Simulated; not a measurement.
**HfAs, relaxed from a wurtzite start to space group P6_3/mmc (read at 0.02 Å)**

Computed with an electronic-structure code (plane waves, PAW, 420 eV cutoff): PBE, scalar-relativistic, no spin polarisation, 10×10×6 k-mesh, Gaussian smearing of 0.05 eV. The datasets are the program's generated set soft_2.

```
Hf As
1.0
     4.59542    0.00000    0.00000
    -2.29771    3.97975    0.00000
     0.00000    0.00000    5.31902
Hf As
2 2
Cartesian
  2.2977 1.3266 0.3330
  0.0000 2.6532 2.9925
  2.2977 1.3266 2.9925
  0.0000 2.6532 0.3330
```

This is a trial structure made by placing the elements on a prototype's sites, so it needn't be the stable form.

The cell above was scaled in volume, and shape and atoms were relaxed at each volume within its symmetry. Energies are counted from the cell above.

The cell is relaxed to zero pressure at this level.

```tsv
V (Å³/atom)	ΔE (meV/atom)	P from the stress (GPa)
22.982	23.85	6.02
23.347	12.27	4.20
23.833	2.95	1.99
24.319	0.00	0.00
24.806	2.79	-1.79
25.292	10.77	-3.41
26.022	31.32	-5.54
26.751	60.83	-7.36
```

Q: Do the energies and the pressures agree? Compare −ΔE/ΔV between neighbouring points (1 meV/Å³ = 0.1602 GPa) with the mean of their pressures.

A: 
```tsv
interval (Å³/atom)	−ΔE/ΔV (GPa)	mean P (GPa)
22.98 to 23.35	5.1	5.1
23.35 to 23.83	3.1	3.1
23.83 to 24.32	1.0	1.0
24.32 to 24.81	-0.9	-0.9
24.81 to 25.29	-2.6	-2.6
25.29 to 26.02	-4.5	-4.5
26.02 to 26.75	-6.5	-6.5
```
They differ by 0.04 GPa at most.

Q: What do the two routes give for V0, B0 and B0′?

A: A third-order Birch–Murnaghan fit of the energies: V0 = 24.32 Å³/atom, B0 = 94 GPa, B0′ = 4.2. A polynomial of P in ln V, with B = −dP/d ln V at P = 0: V0 = 24.32 Å³/atom, B0 = 95 GPa, B0′ = 4.2.

B0·V0 = 94.5 GPa × 24.32 Å³ = 14.34 eV/atom sets the scale: near the minimum ΔE ≈ ½ B0 V0 x², with x = V/V0 − 1, and a pressure of 0.9 GPa squeezes the volume by about 1 %. At the ends of the curve: x = −5.5 % predicts 21.6 meV/atom and the run gives 23.9; x = +10.0 % predicts 71.9 meV/atom and the run gives 60.8. The curve is steeper than the parabola on the compressed side and flatter on the expanded side: the bulk modulus rises with pressure.

These numbers lack spin–orbit coupling. The run is a metal.

Wall-clock times with 4 atoms in the input, where recorded: PBE fixed-volume relaxation (7 runs), 31 to 40 s each; PBE single point, 62 s. They ran on 2 threads of Arm Neoverse V1. Launch command: `dft run input.yaml --threads 2 --pin off --max-ram 2662MiB --backend cpu --events-out ev --progress --plain --runs-dir out`. The times give a sense of scale, and aren't a controlled comparison. The hosts were shared, and the program was a development build.
